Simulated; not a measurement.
# LuC₂ (CaC2-type structure)

Level of theory: DFT, PBE, scalar-relativistic, no spin polarisation; plane waves to 420 eV with PAW datasets, Γ-centred 14×14×14 mesh, 0.05 eV Gaussian smearing; PAW files: the program's generated set soft_2.

```
CELL_PARAMETERS angstrom
-1.78501 1.78501 3.02254
1.78501 -1.78501 3.02254
1.78501 1.78501 -3.02254
ATOMIC_POSITIONS crystal
Lu 0.00000 0.00000 0.00000
C 0.39196 0.39196 0.00000
C 0.60804 0.60804 0.00000
```

The cell was built from a prototype; the rare earths' dicarbides are known in this structure.

The cell has space group I4/mmm (read at 0.01 Å). In it the stress is 0.00, 0.00, 0.00, 0.00, 0.00, 0.00 GPa and the largest force component 0.001 eV/Å. Each change below starts from this cell, without further relaxation. Stress is in GPa, positive in compression, in the order xx, yy, zz, yz, xz, xy; energies are counted from the cell above and are free energies with the smearing's entropy, which match forces and stress in a metal.

Task: What happens when atom 1 (Lu) is moved by 0.12 Å along x?

Result: The energy changes by 53.5 meV per cell, and the force on it along the shift is -0.881 eV/Å (−F/u = 7.34 eV/Å²). Stress: 0.74, 1.35, -0.09, 0.00, 0.00, 0.00.
| atom | Fx (eV/Å) | Fy | Fz |
| --- | --- | --- | --- |
| Lu1 | -0.881 | 0.000 | 0.000 |
| C2 | 0.441 | 0.000 | -0.070 |
| C3 | 0.441 | 0.000 | 0.070 |
In a harmonic crystal the energy would rise by −½F·u = ½ × 7.34 × 0.12² eV = 52.9 meV, which matches.

Task: What happens when atom 3 (C) is moved by 0.02 Å along z?

Result: The energy changes by 11.7 meV per cell, and the force on it along the shift is -1.149 eV/Å (−F/u = 57.47 eV/Å²). Stress: -0.05, -0.05, -4.56, 0.00, 0.00, 0.00.
```tsv
atom	Fx (eV/Å)	Fy	Fz
Lu1	0.000	0.000	0.117
C2	0.000	0.000	1.032
C3	0.000	0.000	-1.149
```
In a harmonic crystal the energy would rise by −½F·u = ½ × 57.47 × 0.02² eV = 11.5 meV, which matches.

Task: A single strain component, atoms carried along, gave the stress 0.56, 0.56, 16.73, 0.00, 0.00, 0.00. Which component, and about how large?

Result: An engineering strain of -2 % in zz; the energy changes by 39.2 meV per cell.

Task: A single strain component, atoms carried along, gave the stress 0.00, 0.00, -0.01, 0.00, -0.10, 0.00. Which component, and about how large?

Result: An engineering strain of 1 % in xz; the energy changes by 0.1 meV per cell.

Task: All atoms and the cell are disturbed at random:
```xyz
3
Lattice="-1.8306 1.8091 3.0728 1.7563 -1.7752 3.0089 1.8073 1.7520 -3.0528" Properties=species:S:1:pos:R:3 pbc="T T T"
Lu   -0.1077   -0.0608    0.0005
C    -0.0234    0.1495    2.2888
C     0.0567   -0.0548    3.7923
```
Give the energy change, the stress and the forces.

Result: 1098.9 meV per cell; stress 2.16, 1.89, -27.67, 4.85, -1.42, 3.39 GPa.
```
atom  Fx (eV/Å)      Fy      Fz
 Lu1      1.099   0.711  -0.013
  C2      0.129  -2.099   6.328
  C3     -1.229   1.388  -6.315
```

Task: All atoms and the cell are disturbed at random:
```xyz
3
Lattice="-1.7972 1.8022 3.0048 1.7999 -1.8378 3.0274 1.7658 1.8063 -3.0259" Properties=species:S:1:pos:R:3 pbc="T T T"
Lu    0.0296   -0.0053    0.0172
C     0.1004   -0.0707    2.4222
C    -0.1274    0.0403    3.5928
```
Give the energy change, the stress and the forces.

Result: 600.8 meV per cell; stress 2.22, 0.11, 35.80, 5.84, -10.82, -0.52 GPa.
```tsv
atom	Fx (eV/Å)	Fy	Fz
Lu1	-0.348	0.045	-0.207
C2	0.738	-0.272	-8.474
C3	-0.390	0.227	8.681
```

These numbers lack spin–orbit coupling. The cell is a metal with an odd number of electrons, and spin polarisation wasn't tried.

Run times: 7 timed runs behind this (PBE single point; inputs of 3 atoms) took 6.2 to 67 s of wall time each (median 30 s), on 2 threads of Arm Neoverse V2. Launch command: `dft run input.yaml --threads 2 --pin off --max-ram 2662MiB --backend cpu --events-out ev --progress --plain --runs-dir out`. The hosts were shared, and the program was a development build.
